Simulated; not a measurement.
**LiBH4 (Fdd2)**

Level of theory: DFT PBE, scalar-relativistic, plane waves, PAW.

Cutoff 420 eV; k points 6×6×6 on the computed 12-atom cell (Γ-centred); Gaussian smearing, width 0.02 eV; no spin polarisation.

The structure is relaxed at this level of theory with its symmetry kept, and needn't be the ground state of this composition.

```cif
data_structure
_symmetry_space_group_name_H-M 'P 1'
_symmetry_Int_Tables_number 1
_cell_length_a 7.4907
_cell_length_b 6.6536
_cell_length_c 4.5437
_cell_angle_alpha 81.626
_cell_angle_beta 61.496
_cell_angle_gamma 36.878
_cell_volume 106.79
loop_
_atom_site_label
_atom_site_type_symbol
_atom_site_fract_x
_atom_site_fract_y
_atom_site_fract_z
_atom_site_occupancy
Li1 Li 0.78013 0.78013 0.21987 1
Li2 Li 0.03013 0.03013 0.46987 1
B1 B 0.19637 0.19637 0.80363 1
B2 B 0.44637 0.44637 0.05363 1
H1 H 0.02496 0.47901 0.75889 1
H2 H 0.47901 0.02496 0.73715 1
H3 H 0.12110 0.66106 0.24815 1
H4 H 0.66106 0.12110 0.96969 1
H5 H 0.00185 0.28031 0.12890 1
H6 H 0.28031 0.00185 0.58894 1
H7 H 0.49111 0.51285 0.22504 1
H8 H 0.51285 0.49111 0.77099 1
```

(1) Formation energy from the elements' standard states (uncorrected)?

(2) Kohn–Sham band gap?

(3) Orbital (Löwdin) character of the top 1 eV of the valence band?

Results:

(1) -0.299 eV/atom.

(2) 6.55 eV.

(3) H 1s 50 %, B 2p 49 %.

Another cell of LiBH4 relaxed alike, in Pnma, lies 39 meV/atom lower, so this cell isn't the stable form at this level.

The cell was found from a structure generator's guess, not taken from experiment. Kohn–Sham gaps at this level usually fall short of measured ones.

Wall-clock times, where recorded: PBE single point (12 atoms), 83 s; PBE cell relaxation (2 runs, 12 to 24 atoms), 80 s to 2.3 min each. They ran on one thread of Arm Neoverse V1. Launch command: `dft run input.yaml --threads 1 --pin off --max-ram 2560MiB --backend cpu --events-out ev --progress --plain --runs-dir out`. Each time covers all that its run computed. The hosts were shared, so the times are rough. The program was a development build.
